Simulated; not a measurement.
HgTe: start and end of a relaxation

The guess for HgTe was made by a generator: sheets of the CuSb type stacked in turn (P6_3/mmc, No. 194) (elements of the layers in order: HgTe (CuSb type), HgTe (CuSb type)). A sheet's type names the database crystal that the layer was cut from.

start:

Space group P6_3/mmc (No. 194). a = 4.435 Å, b = 4.435 Å, c = 7.560 Å, α = 90.00°, β = 90.00°, γ = 120.00°
```tsv
atom	site	symmetry	x	y	z
Hg	2c	-6m2	0.6667	0.3333	0.7500
Te	2d	-6m2	0.3333	0.6667	0.7500
```

The calculation used an electronic-structure code, DFT PBE+D3(BJ), scalar-relativistic, plane waves, PAW. Cutoff 420 eV, Gaussian smearing, Γ-centred meshes. Cell and atoms relax first on a coarse mesh and then on a finer one. In between, the cell is made exact in the group found at 0.06 Å. In metals the finer mesh still leaves noise of several meV/atom or more. The steps can't lower the symmetry of their start. No spin polarisation.

end:

Space group P6_3/mmc (No. 194). a = 4.859 Å, b = 4.859 Å, c = 6.736 Å, α = 90.00°, β = 90.00°, γ = 120.00°
```csv
atom,site,symmetry,x,y,z
Hg,2c,-6m2,0.6667,0.3333,0.7500
Te,2d,-6m2,0.3333,0.6667,0.7500
```

The symmetry stays P6_3/mmc (No. 194). The volume per atom grows by 7.0 %, from 32.2 to 34.4 Å³. The shortest distance goes from 2.56 Å (Hg–Te) to 2.81 Å (Hg–Te). The ratio c/a of the conventional cell changes by a factor of 0.81. The energy falls by about 0.26 eV/atom (the start's value is from the coarse mesh).

| Item | Value |
| --- | --- |
| Volume per atom | 34.43 Å³ |
| Density | 7.91 g/cm³ |
| Formation energy | +0.05 eV/atom |
| Gap on the 12×12×8 mesh of the 4-atom cell | 0 eV (a metal) |

Energies over the elements count from the elements' standard structures at the same level, with no fitted energy shifts. The references include crystalline Hg. A positive value: parting into the elements would lower its energy.

The last run used Gaussian smearing of 0.10 eV. These runs have no spin–orbit coupling, which can matter for Hg and Te. A structure relaxed within its symmetry needn't be a true minimum. In all, the 4 runs took 3.7 min on 1 thread of Arm Neoverse V2 (shared host).
